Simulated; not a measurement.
# AlN/GaN superlattice along [0001] (64 atoms) under strain

Aim: relax AlN/GaN superlattice along [0001] (64 atoms), then change its volume and shape to read moduli from the stress.

Program: an electronic-structure code. Level of theory: Kohn-Sham DFT, LDA, PAW (set soft_1), plane waves. Results are calculated unless marked as measured.

**1. Set-up**

The cell holds 64 atoms: 24 Al, 32 N and 8 Ga. Its edges and angles: a = 6.378 Å, b = 6.378 Å, c = 19.950 Å, α = 90.0°, β = 90.0°, γ = 120.0°. It derives from AlN and GaN. Wurtzite lattice with in-plane constant 3.189 Å; 3 periods of AlN and 1 of GaN along [0001], 2 x 2 in-plane cells; the two parts stretched along z by 0.9492 and 1.0; every coordinate displaced by a Gaussian of 0.02 Å. Regions: AlN, 48 atoms (24 Al and 24 N); GaN, 16 atoms (8 Ga and 8 N).

As a file:

```cif
data_structure
_symmetry_space_group_name_H-M 'P 1'
_symmetry_Int_Tables_number 1
_cell_length_a 6.3780
_cell_length_b 6.3780
_cell_length_c 19.9498
_cell_angle_alpha 90.000
_cell_angle_beta 90.000
_cell_angle_gamma 120.000
_cell_volume 702.81
loop_
_atom_site_label
_atom_site_type_symbol
_atom_site_fract_x
_atom_site_fract_y
_atom_site_fract_z
_atom_site_occupancy
Al1 Al 0.00130 0.00280 0.99904 1
N2 N 0.16581 0.33511 0.03101 1
Al3 Al 0.16912 0.33029 0.12278 1
N4 N 0.00251 0.00014 0.15289 1
Al5 Al 0.00188 0.99730 0.24710 1
N6 N 0.16330 0.33016 0.27679 1
Al7 Al 0.16185 0.33162 0.36895 1
N8 N 0.99971 0.99459 0.39832 1
Al9 Al 0.99445 0.99338 0.49497 1
N10 N 0.16517 0.33474 0.52232 1
Al11 Al 0.15957 0.33214 0.61847 1
N12 N 0.99938 0.99834 0.64834 1
Ga13 Ga 0.99450 0.99493 0.74073 1
N14 N 0.17050 0.33654 0.77391 1
Ga15 Ga 0.17202 0.33699 0.87002 1
N16 N 0.99866 0.99997 0.90041 1
Al17 Al 0.99566 0.50176 0.99896 1
N18 N 0.16727 0.83309 0.03004 1
Al19 Al 0.16810 0.82952 0.12218 1
N20 N 0.00175 0.49755 0.15187 1
Al21 Al 0.00504 0.50658 0.24764 1
N22 N 0.16893 0.83106 0.27610 1
Al23 Al 0.16204 0.83491 0.36995 1
N24 N 0.99861 0.50064 0.40079 1
Al25 Al 0.99850 0.49664 0.49396 1
N26 N 0.16704 0.83375 0.52379 1
Al27 Al 0.16008 0.82894 0.61557 1
N28 N 0.00148 0.50105 0.64971 1
Ga29 Ga 0.99298 0.49481 0.73953 1
N30 N 0.16792 0.83258 0.77178 1
Ga31 Ga 0.16416 0.83223 0.87042 1
N32 N 0.00113 0.49764 0.90231 1
Al33 Al 0.50251 0.00352 0.99951 1
N34 N 0.66918 0.33895 0.03039 1
Al35 Al 0.66286 0.33196 0.12470 1
N36 N 0.50017 0.00249 0.15223 1
Al37 Al 0.50074 0.00022 0.24538 1
N38 N 0.66400 0.33239 0.27718 1
Al39 Al 0.66276 0.33377 0.37038 1
N40 N 0.49474 0.00120 0.40063 1
Al41 Al 0.50072 0.00542 0.49327 1
N42 N 0.66639 0.32996 0.52319 1
Al43 Al 0.66088 0.33698 0.61736 1
N44 N 0.49650 0.99523 0.64592 1
Ga45 Ga 0.50425 0.00369 0.74048 1
N46 N 0.66790 0.33410 0.77293 1
Ga47 Ga 0.66424 0.32795 0.86963 1
N48 N 0.49913 0.00090 0.90270 1
Al49 Al 0.49609 0.49727 0.99940 1
N50 N 0.66360 0.83108 0.03091 1
Al51 Al 0.66009 0.82981 0.12217 1
N52 N 0.50296 0.50126 0.15122 1
Al53 Al 0.50332 0.50133 0.24763 1
N54 N 0.66434 0.83324 0.27701 1
Al55 Al 0.66363 0.82985 0.37047 1
N56 N 0.50092 0.49608 0.39927 1
Al57 Al 0.49483 0.49991 0.49317 1
N58 N 0.66774 0.82918 0.52357 1
Al59 Al 0.66766 0.83586 0.61545 1
N60 N 0.50196 0.49872 0.64819 1
Ga61 Ga 0.50146 0.50570 0.73962 1
N62 N 0.66743 0.83117 0.77157 1
Ga63 Ga 0.66606 0.82979 0.87062 1
N64 N 0.50592 0.50851 0.90123 1
```

Limits known from the start: The cell is under 6 Å thick along two periodic directions, so every atom has periodic images of itself close by, which move with it and show among its neighbours and in g(r).

**2. Single point at the start**

A single point comes first, to see the forces before anything moves.

input.yaml

```yaml
crystal:
  lattice:
    - [6.378, 0.0, 0.0]
    - [-3.189, 5.52351, 0.0]
    - [0.0, 0.0, 19.94981]
  atoms:
    - { symbol: Al, position: [0.0013, 0.0028, 0.99904] }
    - { symbol: "N", position: [0.16581, 0.33511, 0.03101] }
    - { symbol: Al, position: [0.16912, 0.33029, 0.12278] }
    - { symbol: "N", position: [0.00251, 0.00014, 0.15289] }
    - { symbol: Al, position: [0.00188, 0.9973, 0.2471] }
    - { symbol: "N", position: [0.1633, 0.33016, 0.27679] }
    - { symbol: Al, position: [0.16185, 0.33162, 0.36895] }
    - { symbol: "N", position: [0.99971, 0.99459, 0.39832] }
    - { symbol: Al, position: [0.99445, 0.99338, 0.49497] }
    - { symbol: "N", position: [0.16517, 0.33474, 0.52232] }
    - { symbol: Al, position: [0.15957, 0.33214, 0.61847] }
    - { symbol: "N", position: [0.99938, 0.99834, 0.64834] }
    - { symbol: Ga, position: [0.9945, 0.99493, 0.74073] }
    - { symbol: "N", position: [0.1705, 0.33654, 0.77391] }
    - { symbol: Ga, position: [0.17202, 0.33699, 0.87002] }
    - { symbol: "N", position: [0.99866, 0.99997, 0.90041] }
    - { symbol: Al, position: [0.99566, 0.50176, 0.99896] }
    - { symbol: "N", position: [0.16727, 0.83309, 0.03004] }
    - { symbol: Al, position: [0.1681, 0.82952, 0.12218] }
    - { symbol: "N", position: [0.00175, 0.49755, 0.15187] }
    - { symbol: Al, position: [0.00504, 0.50658, 0.24764] }
    - { symbol: "N", position: [0.16893, 0.83106, 0.2761] }
    - { symbol: Al, position: [0.16204, 0.83491, 0.36995] }
    - { symbol: "N", position: [0.99861, 0.50064, 0.40079] }
    - { symbol: Al, position: [0.9985, 0.49664, 0.49396] }
    - { symbol: "N", position: [0.16704, 0.83375, 0.52379] }
    - { symbol: Al, position: [0.16008, 0.82894, 0.61557] }
    - { symbol: "N", position: [0.00148, 0.50105, 0.64971] }
    - { symbol: Ga, position: [0.99298, 0.49481, 0.73953] }
    - { symbol: "N", position: [0.16792, 0.83258, 0.77178] }
    - { symbol: Ga, position: [0.16416, 0.83223, 0.87042] }
    - { symbol: "N", position: [0.00113, 0.49764, 0.90231] }
    - { symbol: Al, position: [0.50251, 0.00352, 0.99951] }
    - { symbol: "N", position: [0.66918, 0.33895, 0.03039] }
    - { symbol: Al, position: [0.66286, 0.33196, 0.1247] }
    - { symbol: "N", position: [0.50017, 0.00249, 0.15223] }
    - { symbol: Al, position: [0.50074, 0.00022, 0.24538] }
    - { symbol: "N", position: [0.664, 0.33239, 0.27718] }
    - { symbol: Al, position: [0.66276, 0.33377, 0.37038] }
    - { symbol: "N", position: [0.49474, 0.0012, 0.40063] }
    - { symbol: Al, position: [0.50072, 0.00542, 0.49327] }
    - { symbol: "N", position: [0.66639, 0.32996, 0.52319] }
    - { symbol: Al, position: [0.66088, 0.33698, 0.61736] }
    - { symbol: "N", position: [0.4965, 0.99523, 0.64592] }
    - { symbol: Ga, position: [0.50425, 0.00369, 0.74048] }
    - { symbol: "N", position: [0.6679, 0.3341, 0.77293] }
    - { symbol: Ga, position: [0.66424, 0.32795, 0.86963] }
    - { symbol: "N", position: [0.49913, 0.0009, 0.9027] }
    - { symbol: Al, position: [0.49609, 0.49727, 0.9994] }
    - { symbol: "N", position: [0.6636, 0.83108, 0.03091] }
    - { symbol: Al, position: [0.66009, 0.82981, 0.12217] }
    - { symbol: "N", position: [0.50296, 0.50126, 0.15122] }
    - { symbol: Al, position: [0.50332, 0.50133, 0.24763] }
    - { symbol: "N", position: [0.66434, 0.83324, 0.27701] }
    - { symbol: Al, position: [0.66363, 0.82985, 0.37047] }
    - { symbol: "N", position: [0.50092, 0.49608, 0.39927] }
    - { symbol: Al, position: [0.49483, 0.49991, 0.49317] }
    - { symbol: "N", position: [0.66774, 0.82918, 0.52357] }
    - { symbol: Al, position: [0.66766, 0.83586, 0.61545] }
    - { symbol: "N", position: [0.50196, 0.49872, 0.64819] }
    - { symbol: Ga, position: [0.50146, 0.5057, 0.73962] }
    - { symbol: "N", position: [0.66743, 0.83117, 0.77157] }
    - { symbol: Ga, position: [0.66606, 0.82979, 0.87062] }
    - { symbol: "N", position: [0.50592, 0.50851, 0.90123] }
kpoints:
  mp_grid: { grid: [3, 3, 1] }
hamiltonian:
  xc: lda
  pseudopotentials: { kind: paw, paw: { folder: soft_1 }, xc_functional: pbe }
scf:
  occupations: { method: fermi_dirac, width: 0.05 }
output:
  forces: true
```

The run is started by

```sh
dft run input.yaml --threads 4 --pin off --max-ram 15872MiB --backend cpu --events-out ev --progress --plain --runs-dir out
```

Numbers of over 12 decimals in the logs are rounded to 6 here.

Log:

```text
Engine: dft, aarch64-unknown-linux-gnu
Pseudopotentials: kind: paw
Pseudopotential: Al, paw, valence charge 3, recommended cutoff 420 eV (normal), soft_1/Al.paw
Pseudopotential: N, paw, valence charge 5, recommended cutoff 420 eV (normal), soft_1/N.paw
Pseudopotential: Ga, paw, valence charge 13, recommended cutoff 420 eV (normal), soft_1/Ga.paw
[... 3 lines on functional and potentials left out ...]
Crystal: 64 atoms, lattice volume = 702.811 Å³
Basis set: ecut = 420 eV, 13759 PW (Γ)
Bands: 232, of which v1, the nominal top of the filled ones, is band 168 counted from 1 (167 counted from 0)
Symmetry: 1 space group operations
Space group: P1 (ITA 1), of the structure as read, at distance tolerance 8.9e-5 Å
k-points: 5 of 9 (time reversal used)
[... 10 lines on functional and potentials left out ...]
Initial density: superposition of atomic densities (chi_scale 0.1, normalization cell, long waves of neutral atoms (reshape's long-wave potential 4.38 eV rms, cloud 1.93 Å wide))
Initial wavefunctions: pseudopotential atomic-orbital guess
Functional: x = slater, c = lda
SCF iter   1: F=—  HF=-54048.359722 eV  |F-HF|=—  |Δ(HF+E_count)|=         —  Δρ=1.23e-1  dr2=1.18e2  ethr=3.10e-3  ⟨swp⟩=5.8  Hψ=4569  notcnv=0  defer=70
preconditioner: auto → Resta (q_TF=auto, 2.413 Å⁻¹)  ε∞=3.8  [insulator: Δε(μ)=3.573 eV  Ē_g=15.440 eV  σ=0.050 eV  W_gap=1.00  n_scr=176 (ndim 8)  ℏωp=25.7 eV  f_vac=0.000  D(μ)=0.00/eV (n_scr^D=0)  ε∞_Penn≈3.8]
SCF iter   2: F=—  HF=-54016.418244 eV  |F-HF|=—  |Δ(HF+E_count)|=    3.19e1  Δρ=4.88e-2  dr2=1.80e1  ethr=3.10e-3  ⟨swp⟩=2.2  Hψ=2214  notcnv=0  defer=288
SCF iter   3: F=—  HF=-54010.487104 eV  |F-HF|=—  |Δ(HF+E_count)|=    5.93e0  Δρ=1.44e-2  dr2=1.14e0  ethr=3.10e-3  ⟨swp⟩=3.0  Hψ=1702  notcnv=0  defer=288
SCF iter   4: F=—  HF=-54010.233768 eV  |F-HF|=—  |Δ(HF+E_count)|=   2.53e-1  Δρ=5.60e-3  dr2=1.46e-1  ethr=3.39e-4  ⟨swp⟩=3.0  Hψ=2194  notcnv=0  defer=292
SCF iter   5: F=—  HF=-54010.134514 eV  |F-HF|=—  |Δ(HF+E_count)|=   9.93e-2  Δρ=1.38e-3  dr2=2.12e-2  ethr=4.34e-5  ⟨swp⟩=3.0  Hψ=1746  notcnv=0  defer=102
automatic band count: iteration 5 solves 194 bands in place of 232: the levels show a gap, and the empty bands left out lie too high to hold charge; the band table lists the bands solved (type scf.n_extra_bands for more)
SCF iter   6: F=—  HF=-54010.133568 eV  |F-HF|=—  |Δ(HF+E_count)|=   9.45e-4  Δρ=4.44e-4  dr2=3.37e-3  ethr=6.30e-6  ⟨swp⟩=2.2  Hψ=1547  notcnv=0  defer=102
SCF iter   7: F=—  HF=-54010.132965 eV  |F-HF|=—  |Δ(HF+E_count)|=   6.03e-4  Δρ=1.25e-4  dr2=8.58e-4  ethr=1.00e-6  ⟨swp⟩=2.2  Hψ=1517  notcnv=0  defer=102
SCF iter   8: F=—  HF=-54010.132802 eV  |F-HF|=—  |Δ(HF+E_count)|=   1.63e-4  Δρ=9.35e-5  dr2=7.87e-5  ethr=2.55e-7  ⟨swp⟩=2.0  Hψ=1694  notcnv=0  defer=102
SCF iter   9: F=—  HF=-54010.132749 eV  |F-HF|=—  |Δ(HF+E_count)|=   5.28e-5  Δρ=3.60e-5  dr2=1.31e-5  ethr=2.34e-8  ⟨swp⟩=2.0  Hψ=1795  notcnv=0  defer=102
SCF iter  10: F=—  HF=-54010.132745 eV  |F-HF|=—  |Δ(HF+E_count)|=   3.78e-6  Δρ=1.32e-5  dr2=1.92e-6  ethr=3.90e-9  ⟨swp⟩=2.0  Hψ=1696  notcnv=0  defer=102
SCF iter  11: F=—  HF=-54010.132746 eV  |F-HF|=—  |Δ(HF+E_count)|=   4.53e-7  Δρ=4.56e-6  dr2=1.58e-7  ethr=5.72e-10  ⟨swp⟩=2.0  Hψ=1572  notcnv=0  defer=102
SCF iter  12: F=-54010.132746 eV  HF=-54010.132746 eV  |F-HF|=2.33e-9  |Δ(HF+E_count)|=   2.81e-8  Δρ=1.08e-6  dr2=6.20e-9  ethr=2.98e-11  ⟨swp⟩=3.2  Hψ=2671  notcnv=0
SCF 1 converged in 12 iterations: F = -54010.132746 eV  dr2 = 6.20e-9
  greatest PAW one-centre occupation: 0.996 electrons in one spin orbital (limit 2), on the Ga atom at site 28 (counted from 0), in its partial waves of l = 2
SCF converged after 12 iterations
Free energy (F): -54010.132746 eV
Harris-Foulkes:  -54010.132746 eV  (|F-HF|=2.33e-9)
Internal energy: -54010.132746 eV  (E = F + TS)
E sigma→0 (E₀):  -54010.132746 eV
Fermi energy:    9.138307 eV
--- Per-component energies (eV) ---
  E_band       = 48.244889
  E_kinetic    = 5634.070728
  E_local      = -46902.404905  (includes V_loc(G=0)·N_el)
  E_nonlocal   = 693.966478
  E_hartree    = 24168.269897
  E_xc         = -3309.400403
  E_vxc        = -3590.314234  (∫ρ·V_xc dr)
  E_paw        = -29856.210301  (= ΣΔE_a)
  E_vpaw       = -4123.635780  (= ΣTr[D̂ρ^β])
  E_aug_tail   = 0.026225  (compensation charges beyond the density's cutoff)
  E_ewald      = -4456.176921
  E_core_change = 17.726457  (= ΣΔE_core)
  E_smearing   = -0.000000  (= −TS)
  E_closure    = 0.000000  (closes the sum)
  Σ components = -54010.132746   (vs F -54010.132746, Δ=0.00e0)
--- Forces (eV/Å), atoms counted from 1 ---
  atom   1  Al    -0.12365477    -0.22708766    -0.09572180
  atom   2  N      0.02940602    -0.18737179    -1.55487028
  atom   3  Al    -0.36586640     0.00952579     0.93214479
  atom   4  N     -0.11514542    -0.33344130    -0.30936160
  atom   5  Al    -0.35344327     0.14604158     0.02032974
  atom   6  N      0.23642239     0.27289447    -0.72043019
  atom   7  Al     0.17419048    -0.02244204     0.96842891
  atom   8  N     -0.74134038     0.42587476     0.38703049
  atom   9  Al     0.37668711     0.46709987    -0.43278517
  atom  10  N      0.05087324    -0.42011010     0.30604488
  atom  11  Al     0.60420946     0.01624454     0.20312691
  atom  12  N     -0.23959084     0.10200045    -2.43379556
  atom  13  Ga     0.67170486     0.55407008     1.84763981
  atom  14  N     -0.22978274    -0.33231304    -0.72353625
[...]
atom  63  Ga    -0.22898626     0.75369116    -0.40650117
  atom  64  N      0.08843983    -1.08575715     1.07069496
  max |Σ_I F_I| component: 5.83e-5 eV/Å
```

Elapsed: 40 s, on 4 threads of Arm Neoverse V1, shared host; peak memory 3.1 GiB.

The r.m.s. force at the start is 0.67 eV/Å.

**3. Cell and atoms relaxed**

Cell and atoms are freed together, to release stress as well as forces.

input.yaml

```yaml
crystal:
  lattice:
    - [6.378, 0.0, 0.0]
    - [-3.189, 5.52351, 0.0]
    - [0.0, 0.0, 19.94981]
  atoms:
    [... the 64 atom lines of step 2 ...]
kpoints:
  mp_grid: { grid: [3, 3, 1] }
hamiltonian:
  xc: lda
  pseudopotentials: { kind: paw, paw: { folder: soft_1 }, xc_functional: pbe }
scf:
  occupations: { method: fermi_dirac, width: 0.05 }
output:
  forces: true
relax:
  f_tol: 0.05
  max_steps: 150
  cell: {}
```

Log:

```text
[...]
Crystal: 64 atoms, lattice volume = 702.811 Å³
Basis set: ecut = 420 eV, 13759 PW (Γ)
Bands: 232, of which v1, the nominal top of the filled ones, is band 168 counted from 1 (167 counted from 0)
Symmetry: 1 space group operations
[...]
k-points: 5 of 9 (time reversal used)
[...]
SCF iter   1: F=—  HF=-54048.359721 eV  |F-HF|=—  |Δ(HF+E_count)|=         —  Δρ=1.23e-1  dr2=1.18e2  ethr=3.10e-3  ⟨swp⟩=5.8  Hψ=4569  notcnv=0  defer=70
[...]
SCF iter  12: F=-54010.132746 eV  HF=-54010.132746 eV  |F-HF|=2.22e-9  |Δ(HF+E_count)|=   2.86e-8  Δρ=1.08e-6  dr2=6.19e-9  ethr=2.98e-11  ⟨swp⟩=3.0  Hψ=2860  notcnv=0
SCF 1 converged in 12 iterations: F = -54010.132746 eV  dr2 = 6.19e-9
[...]
relax step   1: F+E_penalty+E_count = -54010.13274557 eV  Δ(F+E_penalty+E_count) = +0.000e0 eV  max|allowed force component| = 3.420e0 eV/Å  Δτ_max = 0.0000 Å  P = -9.022 GPa  Ω = 702.811 Å³  (12 SCF iters, dr2 threshold 1.00e-7 eV, accepted)
[...]
relax step   2: F+E_penalty+E_count = -54012.33161991 eV  Δ(F+E_penalty+E_count) = -2.199e0 eV  max|allowed force component| = 1.757e0 eV/Å  Δτ_max = 0.0635 Å  P = -4.217 GPa  Ω = 682.801 Å³  energy of the carried Pulay correction = +4.585e-2 eV  (8 SCF iters, dr2 threshold 6.40e-6 eV, accepted)
[...]
relax step   3: F+E_penalty+E_count = -54013.09355646 eV  Δ(F+E_penalty+E_count) = -7.619e-1 eV  max|allowed force component| = 2.323e-1 eV/Å  Δτ_max = 0.0546 Å  P = -0.538 GPa  Ω = 669.359 Å³  energy of the carried Pulay correction = +7.740e-2 eV  (7 SCF iters, dr2 threshold 6.40e-6 eV, accepted)
[...]
relax step   4: F+E_penalty+E_count = -54013.10627987 eV  Δ(F+E_penalty+E_count) = -1.272e-2 eV  max|allowed force component| = 1.431e-1 eV/Å  Δτ_max = 0.0214 Å  P = +0.113 GPa  Ω = 667.245 Å³  energy of the carried Pulay correction = +8.242e-2 eV  (7 SCF iters, dr2 threshold 3.37e-6 eV, accepted)
[...]
relax step   5: F+E_penalty+E_count = -54013.11143411 eV  Δ(F+E_penalty+E_count) = -5.154e-3 eV  max|allowed force component| = 1.587e-2 eV/Å  Δτ_max = 0.0075 Å  P = +0.027 GPa  Ω = 667.515 Å³  energy of the carried Pulay correction = +8.177e-2 eV  (7 SCF iters, dr2 threshold 1.28e-6 eV, accepted)
relax step   6: F+E_penalty+E_count = -54013.05515716 eV  Δ(F+E_penalty+E_count) = +5.628e-2 eV  max|allowed force component| = 1.575e-2 eV/Å  Δτ_max = 0.0000 Å  P = -0.138 GPa  Ω = 667.515 Å³  stress off target by 1.74e-1 GPa  SCF on the basis re-selected at this cell (its energy is not comparable with the rows above)  (6 SCF iters)
[...]
relax step   7: F+E_penalty+E_count = -54013.05646623 eV  Δ(F+E_penalty+E_count) = -1.309e-3 eV  max|allowed force component| = 7.160e-3 eV/Å  Δτ_max = 0.0007 Å  P = +0.009 GPa  Ω = 667.057 Å³  energy of the carried Pulay correction = +1.069e-3 eV  (6 SCF iters, dr2 threshold 7.53e-8 eV, accepted)
[...]
relax step   8: F+E_penalty+E_count = -54013.05500053 eV  Δ(F+E_penalty+E_count) = +1.466e-3 eV  max|allowed force component| = 7.200e-3 eV/Å  Δτ_max = 0.0000 Å  P = +0.007 GPa  Ω = 667.057 Å³  stress off target by 1.11e-2 GPa  SCF on the basis re-selected at this cell (its energy is not comparable with the rows above)  (6 SCF iters)
[...]
SCF converged after 6 iterations
Free energy (F): -54013.055001 eV
[...]
Internal energy: -54013.055001 eV  (E = F + TS)
E sigma→0 (E₀):  -54013.055001 eV
Fermi energy:    9.798315 eV
[...]
--- Forces (eV/Å), atoms counted from 1 ---
  atom   1  Al     0.00016899     0.00109754    -0.00104191
  atom   2  N      0.00171630    -0.00073466    -0.00121114
  atom   3  Al    -0.00108651    -0.00185043     0.00051071
  atom   4  N      0.00105087     0.00186564     0.00261968
  atom   5  Al     0.00032568     0.00139714    -0.00265605
  atom   6  N     -0.00076591    -0.00136356     0.00080586
  atom   7  Al    -0.00286947     0.00039070    -0.00086312
  atom   8  N      0.00082429    -0.00022662     0.00047749
  atom   9  Al    -0.00069133    -0.00127227    -0.00000377
  atom  10  N      0.00151472     0.00148044     0.00013204
  atom  11  Al    -0.00316387    -0.00082951    -0.00078642
  atom  12  N      0.00113067     0.00117249    -0.00342851
  atom  13  Ga    -0.00027436    -0.00247235     0.00306323
  atom  14  N      0.00181354     0.00120178     0.00280669
[...]
atom  63  Ga     0.00143720    -0.00170554     0.00051538
  atom  64  N     -0.00089828     0.00192287     0.00209825
  max |Σ_I F_I| component: 2.15e-6 eV/Å
--- Stress (GPa, compression-positive) ---
        0.005360       0.000360       0.001142
        0.000360       0.004020       0.000225
        0.001142       0.000225       0.010880
  P = ⅓ Tr σ = 0.0068 GPa (0.068 kbar)
--- Relaxed structure (6 steps of the walk, 6 accepted, 2 SCFs on fresh bases) ---
  F+E_penalty+E_count = -54013.05500053 eV   max|allowed force component| = 7.200e-3 eV/Å   (the final SCF, on the basis selected at the relaxed cell)
  cell:  # Å, volume = 667.0573 Å³
    - [6.208708, 6.447910287590732e-6, 5.038902694303536e-5]
    - [-3.104348, 5.376837, -2.249600363819226e-5]
    - [0.000157612, 9.746476146141464e-6, 19.981807]
  atoms:
    - { symbol: Al, position: [-0.0007507, -0.000435387, 0.999308] }
    - { symbol: N, position: [0.165920, 0.332915, 0.028355] }
    - { symbol: Al, position: [0.165938, 0.332932, 0.122687] }
    - { symbol: N, position: [-0.000754884, -0.000425543, 0.151830] }
[...]
- { symbol: N, position: [0.499262, 0.499563, 0.904891] }
```

The job ended after 4.8 min (4 threads; peak memory 3.1 GiB).

The relaxation converged after 6 steps, with a largest force component of 0.0072 eV/Å.

(Continued in part 2 of 3.)

[Logs are printed without paths, hosts, clocks, repeated set-up lines and the standing remarks that a program may print on its own settings, such as how far it seeks lower states.]

[Hosts, paths, dates, database ids (printed as entryN), source tags and the programs' standing remarks are cut or masked in the printed files.]
